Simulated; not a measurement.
Theory: DFT PBE, scalar-relativistic, plane waves, PAW. Settings: cutoff 420 eV, Γ-centred meshes spaced at most about 0.3 Å⁻¹, and about 0.25 Å⁻¹ or finer for metals (2π included), Gaussian smearing. No spin polarisation.

Each guess is relaxed in cell and atoms at zero pressure, on a coarse mesh first where it starts far from rest and then on a converged one. The steps can't lower the symmetry of the start, but it can rise. Energies are static (0 K, no zero-point motion).

Two unrelaxed guesses for Li3Lu:

A.

```cif
data_structure
_symmetry_space_group_name_H-M 'R-3m:H'
_symmetry_Int_Tables_number 166
_cell_length_a 4.9954
_cell_length_b 4.9954
_cell_length_c 9.0773
_cell_angle_alpha 90.000
_cell_angle_beta 90.000
_cell_angle_gamma 120.000
_cell_volume 196.17
loop_
_atom_site_label
_atom_site_type_symbol
_atom_site_symmetry_multiplicity
_atom_site_Wyckoff_symbol
_atom_site_fract_x
_atom_site_fract_y
_atom_site_fract_z
_atom_site_occupancy
Li1 Li 3 b 0.33333 0.66667 0.16667 1
Li2 Li 6 c 0.33333 0.66667 0.42070 1
Lu1 Lu 3 a 0.00000 0.00000 0.00000 1
```

B.

```cif
data_structure
_symmetry_space_group_name_H-M 'P4/mmm'
_symmetry_Int_Tables_number 123
_cell_length_a 3.9199
_cell_length_b 3.9199
_cell_length_c 4.5748
_cell_angle_alpha 90.000
_cell_angle_beta 90.000
_cell_angle_gamma 90.000
_cell_volume 70.29
loop_
_atom_site_label
_atom_site_type_symbol
_atom_site_symmetry_multiplicity
_atom_site_Wyckoff_symbol
_atom_site_fract_x
_atom_site_fract_y
_atom_site_fract_z
_atom_site_occupancy
Li1 Li 1 d 0.50000 0.50000 0.50000 1
Li2 Li 1 a 0.00000 0.00000 0.00000 1
Li3 Li 1 b 0.00000 0.00000 0.50000 1
Lu1 Lu 1 c 0.50000 0.50000 0.00000 1
```

Question: Where do they end, and which end is lower?

Answer: A ends lower, by 221 meV/atom. A: R-3m at 16.3 Å³/atom → Fm-3m (BiF3 (D0_3) type) at 22.4 Å³/atom; B: P4/mmm at 17.6 Å³/atom → P4/mmm at 24.5 Å³/atom. Counting all near atoms (those within 1.25 times the shortest distance at each site; a plus sign parts nearer from farther groups), the end of A has Li 8+6, Lu 8+6 and the end of B has Li 6, Lu 6. End of A. Conventional cell: a = 7.106 Å. Li on a site of symmetry m-3m has 8 Li at 3.08 Å and 6 Lu at 3.55 Å; Li on a site of symmetry -43m has 4 Li at 3.08 Å, 4 Lu at 3.08 Å and 6 Li at 3.55 Å; Lu is surrounded by 8 Li at 3.08 Å and 6 Li at 3.55 Å. End of B. Conventional cell: a = 4.081 Å, c = 5.883 Å. Around Li on its first site lie 4 Li at 2.89 Å and 2 Lu at 2.94 Å; around Li on its second site lie 4 Lu at 2.89 Å and 2 Li at 2.94 Å; around Lu lie 6 Li at 2.89–2.94 Å and 4 Lu at 4.08 Å; 1 more site not described.

Ends held by symmetry can be saddle points. Even the lowest of the cells shown lies +0.24 eV/atom against the elements. Some structure types and database cells were kept out of the candidates from the start, so a known form may be missing.
